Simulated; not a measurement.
A crystal relaxed with r2SCAN in a PAW code has space group P-4m2 (No. 115) and a = 4.433 Å, c = 12.537 Å.

| atom | site | x | y | z |
| --- | --- | --- | --- | --- |
| Al | 2e | 0.0000 | 0.0000 | 0.7571 |
| Xx | 2g | 0.0000 | 0.5000 | 0.8786 |
| Al | 1b | 0.5000 | 0.5000 | 0.0000 |
| Xx | 2g | 0.0000 | 0.5000 | 0.3628 |
| In | 1c | 0.5000 | 0.5000 | 0.5000 |

With r2SCAN the valence top lies at Γ and the conduction bottom at X, 1.29 eV higher; the smallest vertical gap, at Γ, is 1.42 eV. HSE06 gives an indirect gap of 1.57 eV, from Γ to X; the least direct gap is 1.66 eV at Γ. PBE gives a direct gap of 0.91 eV at Γ. A second conduction valley, at X, lies only 31 meV higher, so their order isn't settled. Meshes: r2SCAN 6×6×2, HSE06 4×4×2, PBE 6×6×2. r2SCAN's ε∞ is 11.1 in all directions.

Question: Which element is Xx?
A. Ta
B. Bi
C. Sb
D. N

Answer: C. Xx is Sb: Al3InSb4 as one 8-atom ordering (P-4m2) on the zincblende lattice. Al is surrounded by 4 Sb at 2.68–2.69 Å; Sb is surrounded by 4 Al at 2.69 Å; Al is surrounded by 4 Sb at 2.69 Å; Sb is surrounded by 2 Al at 2.68 Å and 2 In at 2.81 Å; In is surrounded by 4 Sb at 2.81 Å.

(Calculated; spin-unpolarised; the phase may be known or hypothetical.)

Spin-orbit coupling is left out, which matters wherever the heavy atoms make up the band edges.

The meshes of the hybrids are coarse, so their gaps aren't converged to the digits shown.

For a response run the program warns that the ground state's bands aren't all converged, so ε∞ carries an extra error.

Timing: 7 timed runs behind this (inputs of 8 atoms) needed 18 s to 2.6 min of wall time each (median 68 s), on 2 threads of AMD EPYC 7R13 (Zen 3), plus one NVIDIA H100 GPU for 3 of the runs. Of these: r2SCAN single point, 18 s on 2 threads; PBE band structure, 24 s on 2 threads; r2SCAN relaxation, 71 s on 2 threads; HSE06 single point, 96 s on one NVIDIA H100 GPU, with 2 threads. The times give a sense of scale, and aren't a controlled comparison. The hosts were shared, and the program was a development build.
